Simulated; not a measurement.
## Energy, volume and coordination in In4S3

Method: DFT PBE, scalar-relativistic, plane waves, PAW. All cells share a 420 eV cutoff and Γ-centred k meshes spaced about 0.3 Å⁻¹ or finer (0.25 for metals, 2π included). No spin polarisation.

These are static total energies at zero pressure. Rows are sorted by volume; energies count from the lowest form computed. Coordination counts S atoms around In (those within 1.25 times the shortest such distance or 1.15 times the sum of covalent radii; the shortest distance is added where it is long for a bond; a slash parts the counts of unlike sites). The table shows 5 of 6 forms computed.

```tsv
row	form	source	atoms	coordination	V (Å³/atom)	gap on mesh (eV)	ΔE (meV/atom)
1	R-3m	invented	7	In 3/6	24.8	0	?
2	Cmmm	invented	7	In 4 from 2.9 Å/5	26.7	0	93
3	P-43m	invented	7	In 3	27.3	0	109
4	P-6m2	invented	7	In 3	31.0	0.05	0
5	P-3m1	invented	7	In 3	31.2	0.17	4
```

The cell of row 1:

```yaml
crystal:
  lattice:
    - [2.00254, 1.15617, 12.50476]
    - [-2.00254, 1.15617, 12.50476]
    - [0.00000, -2.31234, 12.50476]
  atoms:
    - { symbol: In, position: [0.13663, 0.13663, 0.13663] }
    - { symbol: In, position: [0.86337, 0.86337, 0.86337] }
    - { symbol: In, position: [0.71121, 0.71121, 0.71121] }
    - { symbol: In, position: [0.28879, 0.28879, 0.28879] }
    - { symbol: S, position: [0.43162, 0.43162, 0.43162] }
    - { symbol: S, position: [0.56838, 0.56838, 0.56838] }
    - { symbol: S, position: [0.00000, 0.00000, 0.00000] }
```

Question: How far above the lowest form does the open row lie?

Answer: 41 meV/atom, which puts it above row 5 and below row 2. Counting S atoms around In, row 1 has In 3/6 and the lowest form (row 4) has In 3.

An observed structure of this formula, if there is one, may be missing.

Weakly bound directions are ill-defined at this level, which has no dispersion term (P-6m2, P-3m1), and this can change margins and order among such cells. Kohn–Sham gaps at this level usually fall short of measured ones. Cells relaxed within their symmetry can be saddle points. Some candidate types were left out of the draw beforehand, so a known form may be missing.

Wall times, where recorded: PBE cell relaxation (12 runs, 7 atoms), 7 s to 13 min each on one thread; PBE phonon run, 8.4 min on 3 threads. They ran on Intel Xeon 6975P-C (Granite Rapids). Launch command of the longest: `dft run input.yaml --threads 1 --pin off --max-ram 2560MiB --backend cpu --events-out ev --progress --plain --runs-dir out`. The times give a sense of scale, and aren't a controlled comparison. The hosts were shared, and the program was a development build.
